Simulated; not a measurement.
Method: DFT PBE, scalar-relativistic, plane waves, PAW. Cutoff 420 eV, Γ-centred meshes of about 0.25 Å⁻¹ or finer for metals and 0.3 Å⁻¹ for insulators (2π included), Gaussian smearing. No spin polarisation.

Relaxed forms of AsSe3:

Cell 1. Space group R-3m (No. 166), trigonal, a = 3.794 Å, c = 49.337 Å. As is surrounded by 3 Se at 2.64 Å and 3 Se at 2.82 Å; around Se on a site of symmetry 3m lie 3 As at 2.64 Å; Se on a second site of symmetry 3m has 3 Se at 2.68 Å; Se on a site of symmetry -3m is surrounded by 6 As at 2.82 Å; 1 more site not described.

Cell 2. Space group P2_1/m (No. 11), monoclinic, a = 5.891 Å, b = 3.888 Å, c = 10.945 Å, β = 96.5°. As has 1 Se at 2.40 Å and 4 Se at 2.74–2.77 Å; Se on its first site has 1 Se at 2.40 Å and 2 As at 2.74 Å; Se on its second site is surrounded by 1 Se at 2.40 Å and 2 Se at 2.75 Å; around Se on its third site lie 1 As at 2.40 Å and 2 As at 2.77 Å.

**Question.** How do gap and energy differ between these forms?

**Answer.** Gaps on the mesh: 0.41 eV for cell 1, none for cell 2. Lowest in energy is cell 1; cell 2 lies 55 meV/atom higher. The lowest form also has the widest gap. Counting Se atoms around As (those within 1.25 times the shortest such distance or 1.15 times the sum of covalent radii; a plus sign parts nearer from farther groups): cell 1 (R-3m, 25.6 Å³/atom) has As 6; cell 2 (P2_1/m, 31.1 Å³/atom) has As 1+4 and Se–Se pairs (shortest 2.40 Å).

Gaps are read on each cell's k mesh and can be smaller between its points; Kohn–Sham gaps at this level usually fall short of measured ones, and a small gap can close altogether. Weakly bound directions are ill-defined at this level, which has no dispersion term (R-3m, P2_1/m), and this can change margins and order among such cells. Cells relaxed within their symmetry can be saddle points. Some structure types and database cells were kept out of the candidates from the start, so a known form may be missing.

Cost: of two of the runs behind this (PBE cell relaxation; inputs of 8 atoms), the shorter needed 2.3 min of wall time and the longer 11 min, on one thread of Intel Xeon Platinum 8375C (Ice Lake). Launch command: `dft run input.yaml --threads 1 --pin off --max-ram 2560MiB --backend cpu --events-out ev --progress --plain --runs-dir out`. The hosts were shared with other jobs. The program was a development build.
